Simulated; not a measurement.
Density of states of a MgBeAlZn cell (elements on a bcc lattice, relaxed), per eV and atom, broadened by Gaussian smearing of width 0.1 eV and averaged over bins of 0.4 eV, from 8 eV under the Fermi level at most up to where the solved bands end.

These are results of DFT PBE, scalar-relativistic, plane waves, PAW, not measurements.

Plane waves to 420 eV, a k mesh through Γ of 5×5×6 on the computed 16-atom cell and Gaussian smearing (0.10 eV); no spin polarisation.

```yaml
crystal:
  lattice:
    - [6.07672, -0.67111, 0.26779]
    - [-0.66119, 6.43475, -0.19106]
    - [0.25381, -0.17517, 6.54866]
  atoms:
    - { symbol: Be, position: [0.50848, 0.95497, 0.95824] }
    - { symbol: Be, position: [0.43225, 0.53795, 0.92539] }
    - { symbol: Be, position: [0.77215, 0.11300, 0.19299] }
    - { symbol: Be, position: [0.13265, 0.34341, 0.74390] }
    - { symbol: Mg, position: [0.51174, 0.05240, 0.56791] }
    - { symbol: Mg, position: [0.89448, 0.44681, 0.47418] }
    - { symbol: Mg, position: [0.26949, 0.77508, 0.26097] }
    - { symbol: Mg, position: [0.74589, 0.70922, 0.18922] }
    - { symbol: Al, position: [0.10146, 0.03937, 0.95110] }
    - { symbol: Al, position: [0.02160, 0.04633, 0.49099] }
    - { symbol: Al, position: [0.42376, 0.25973, 0.20712] }
    - { symbol: Al, position: [0.72521, 0.31993, 0.87816] }
    - { symbol: Zn, position: [0.06829, 0.41147, 0.09369] }
    - { symbol: Zn, position: [0.45602, 0.50956, 0.53941] }
    - { symbol: Zn, position: [0.18874, 0.71199, 0.76126] }
    - { symbol: Zn, position: [0.75954, 0.76803, 0.75266] }
```

```csv
E − E_F (eV),total,Zn 3d,Al 3p,Al 3s,Zn 4s
-7.85,2.248,2.062,0.048,0.047,0.036
-7.45,3.128,2.955,0.047,0.035,0.036
-7.05,1.036,0.894,0.038,0.032,0.035
-6.65,0.231,0.050,0.052,0.045,0.039
-6.25,0.193,0.022,0.053,0.036,0.033
-5.85,0.183,0.014,0.051,0.039,0.032
-5.45,0.283,0.018,0.084,0.055,0.049
-5.05,0.211,0.010,0.071,0.040,0.032
-4.65,0.213,0.008,0.072,0.039,0.033
-4.25,0.293,0.009,0.098,0.048,0.045
-3.85,0.289,0.007,0.110,0.040,0.039
-3.45,0.282,0.006,0.112,0.037,0.032
-3.05,0.289,0.005,0.121,0.033,0.031
-2.65,0.318,0.005,0.132,0.032,0.034
-2.25,0.336,0.005,0.139,0.032,0.032
-1.85,0.380,0.005,0.156,0.035,0.033
-1.45,0.339,0.004,0.128,0.031,0.028
-1.05,0.336,0.003,0.120,0.027,0.025
-0.65,0.343,0.003,0.119,0.026,0.026
-0.25,0.306,0.002,0.097,0.024,0.024
0.15,0.299,0.002,0.090,0.024,0.025
0.55,0.307,0.002,0.080,0.026,0.024
0.95,0.335,0.002,0.080,0.027,0.026
1.35,0.360,0.002,0.081,0.027,0.025
```

The columns after the total are the largest Löwdin projections on the valence shells of the potentials, so they needn't add up, and the weight of a shell that a potential lacks goes to other orbitals. The cell has no gap on the mesh.

Cost: 2 runs of about 13 core-minutes in all (earlier runs that led there not counted), on Intel Xeon Processor @ 2.50GHz (Skylake/Cascade Lake) (shared hosts).